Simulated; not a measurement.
Lu2PN, ordered on the rocksalt lattice (P4/mmm) with 4 atoms a cell, relaxed with r2SCAN. Space group P4/mmm (No. 123), tetragonal; conventional cell a = 3.643 Å, c = 5.196 Å, 17.24 Å³ an atom. N has 6 Lu at 2.58–2.60 Å; Lu has 4 P at 2.58 Å and 2 N at 2.60 Å; P has 6 Lu at 2.58–2.60 Å; Lu has 4 N at 2.58 Å and 2 P at 2.60 Å.

```cif
data_structure
_symmetry_space_group_name_H-M 'P4/mmm'
_symmetry_Int_Tables_number 123
_cell_length_a 3.6431
_cell_length_b 3.6431
_cell_length_c 5.1958
_cell_angle_alpha 90.000
_cell_angle_beta 90.000
_cell_angle_gamma 90.000
_cell_volume 68.96
loop_
_atom_site_label
_atom_site_type_symbol
_atom_site_symmetry_multiplicity
_atom_site_Wyckoff_symbol
_atom_site_fract_x
_atom_site_fract_y
_atom_site_fract_z
_atom_site_occupancy
N1 N 1 a 0.00000 0.00000 0.00000 1
Lu1 Lu 1 b 0.00000 0.00000 0.50000 1
P1 P 1 d 0.50000 0.50000 0.50000 1
Lu2 Lu 1 c 0.50000 0.50000 0.00000 1
```

The questions ask for values computed with an electronic-structure code on this geometry. Non-magnetic throughout. Whether this structure exists isn't addressed.

**Question.** Is there a gap with PBE, and of what kind?

**Answer.** PBE gives no gap: the lowest nominally empty band dips 0.99 eV below the top of the last filled one (its bottom at M, the top at Γ), so the cell is a metal or semimetal at this level.

**Question.** How does the gap change from PBE to PBE+SOC (8×8×6)?

**Answer.** PBE+SOC gives no gap: the lowest nominally empty band dips 0.94 eV below the top of the last filled one (its bottom at M, the top at Γ), so the cell is a metal or semimetal at this level.

**Question.** Estimate the gap with r2SCAN on 8×8×6.

**Answer.** With r2SCAN the bands overlap by 0.71 eV (counted from 1, band 30 peaks at Γ and band 31 bottoms out at M): no gap.

Only the levels marked +SOC include spin-orbit coupling.

Timing: 5 timed runs behind this (inputs of 4 atoms) needed 7.8 to 47 s of wall time each (median 20 s), on 2 threads (processor not recorded). Among them: PBE band structure, 7.8 s; r2SCAN single point, 12 s; r2SCAN relaxation, 20 s; PBE relaxation, 26 s. Each time covers all that its run computed. The program was a development build.
